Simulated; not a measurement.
Level of theory: DFT PBE, scalar-relativistic, plane waves, PAW. Settings: cutoff 420 eV, Γ-centred meshes spaced at most about 0.3 Å⁻¹, and about 0.25 Å⁻¹ or finer for metals (2π included), Gaussian smearing. No spin polarisation.

Each guess is relaxed in cell and atoms at zero pressure, on a coarse mesh first where it starts far from rest and then on a converged one. The steps can't lower the symmetry of the start, but it can rise. Energies are static (0 K, no zero-point motion).

Two unrelaxed guesses for BeCdTe4:

A.

```xyz
6
Lattice="3.5764 0.0000 0.0000 -1.7882 3.0973 0.0000 0.0000 0.0000 14.0892" Properties=species:S:1:pos:R:3 pbc="T T T"
Be    0.0000    2.0649    0.0000
Cd    0.0000    2.0649    7.0446
Te    0.0000    0.0000    1.7031
Te    1.7882    1.0324    5.2639
Te    1.7882    1.0324    8.8253
Te    0.0000    0.0000   12.3861
```

B.

```xyz
6
Lattice="0.0000 4.3208 4.3208 4.3208 0.0000 4.3208 4.3208 4.3208 0.0000" Properties=species:S:1:pos:R:3 pbc="T T T"
Be    0.0000    0.0000    0.0000
Cd    2.1604    2.1604    2.1604
Te    3.2280    5.4136    3.2280
Te    3.2280    3.2280    5.4136
Te    5.4136    5.4136    5.4136
Te    5.4136    3.2280    3.2280
```

Task: Which guess leads to the lower structure, and by how much?

Result: A ends lower, by 0.66 eV/atom. A: P-6m2 at 26.0 Å³/atom → P-6m2 at 27.0 Å³/atom; B: F-43m at 26.9 Å³/atom → F-43m at 30.6 Å³/atom. Counting Te atoms around Be and Cd (those within 1.25 times the shortest such distance or 1.15 times the sum of covalent radii, 1.27 where that leaves under three; the shortest distance is added where it exceeds 1.18 times the sum of covalent radii), the end of A has Be 6, Cd 6 and the end of B has Be 12 from 3.7 Å, Cd 12 from 3.7 Å. The end of A holds Te–Te pairs (shortest 2.94 Å); in the end of B the shortest Te–Te distance is 3.19 Å, near bonding range too. End of A. Conventional cell: a = 3.885 Å, c = 12.395 Å. Be is surrounded by 6 Te at 2.68 Å; Cd has 6 Te at 3.01 Å; around Te on its first site lie 3 Be at 2.68 Å and 1 Te at 2.94 Å; 1 more site not described. End of B. Conventional cell: a = 9.021 Å. Around Be lie 12 Te at 3.74 Å and 4 Cd at 3.91 Å (long against the sum of covalent radii); around Cd lie 12 Te at 3.74 Å and 4 Be at 3.91 Å; Te has 6 Te at 3.19 Å, 3 Cd at 3.74 Å and 3 Be at 3.74 Å.

Ends held by symmetry can be saddle points. Even the lowest of the cells shown lies +0.09 eV/atom against the elements. Weakly bound directions are ill-defined at this level, which has no dispersion term (P-6m2), and this can change margins and order among such cells. Spin–orbit coupling, which can matter for Te, is left out. Be atoms have no neighbour within bonding distance in F-43m, so such a cell has in effect fallen apart. Some types were kept out of the candidates beforehand, so the set may lack a known form.
